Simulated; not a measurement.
Level of theory: DFT PBE, scalar-relativistic, plane waves, PAW. Settings: cutoff 420 eV, Γ-centred meshes spaced at most about 0.3 Å⁻¹, and about 0.25 Å⁻¹ or finer for metals (2π included), Gaussian smearing. No spin polarisation.

All energies are static (0 K, no zero-point motion).

Problem. Which of these relaxed structures of HfSnTeS₃ is the lowest in energy?
A. Space group Immm (No. 71), orthorhombic, a = 5.754 Å, b = 5.894 Å, c = 9.911 Å. Around Hf lie 2 S at 2.37 Å, 2 S at 2.88 Å and 2 Sn at 2.95 Å; Sn has 2 Te at 2.88 Å and 2 Hf at 2.95 Å; Te is surrounded by 2 S at 2.59 Å, 2 Sn at 2.88 Å and 2 S at 2.95 Å; around S on a site of symmetry mm2 lie 1 Hf at 2.37 Å and 1 Te at 2.59 Å; 1 more site not described.
B. Space group P-6m2 (No. 187), hexagonal, a = 7.077 Å, c = 5.058 Å. Around Hf lie 6 S at 2.99 Å; Sn has 3 S at 2.50 Å and 2 Te at 2.53 Å; Te has 2 Sn at 2.53 Å; S is surrounded by 1 Sn at 2.50 Å, 2 S at 2.75 Å and 2 Hf at 2.99 Å.
C. Space group Pmmm (No. 47), orthorhombic, a = 3.881 Å, b = 4.744 Å, c = 8.448 Å. Hf is surrounded by 2 S at 2.42 Å and 4 Te at 3.06 Å; Sn is surrounded by 2 S at 2.37 Å and 4 S at 2.65 Å; around Te lie 4 Hf at 3.06 Å; around S on a site of symmetry mm2 lie 1 Hf at 2.42 Å and 2 Sn at 2.65 Å; 1 more site not described.

Solution. C. The next of these, A, lies 202 meV/atom higher. Counting S or Te atoms around Hf and Sn (for each partner element, those within 1.25 times its shortest distance or 1.15 times the sum of covalent radii, where it is the nearest in units of that sum or under 1.3; a plus sign parts groups by distance over the sum of covalent radii): C has Hf 2+4, Sn 6; A has Hf 2+2, Sn 2; B has Hf 6, Sn 5. All come from invented guesses.

These runs have no spin–orbit coupling, which can matter for Hf and Te. Cells relaxed within their symmetry can be saddle points. Some types were kept out of the candidates beforehand, so the set may lack a known form.
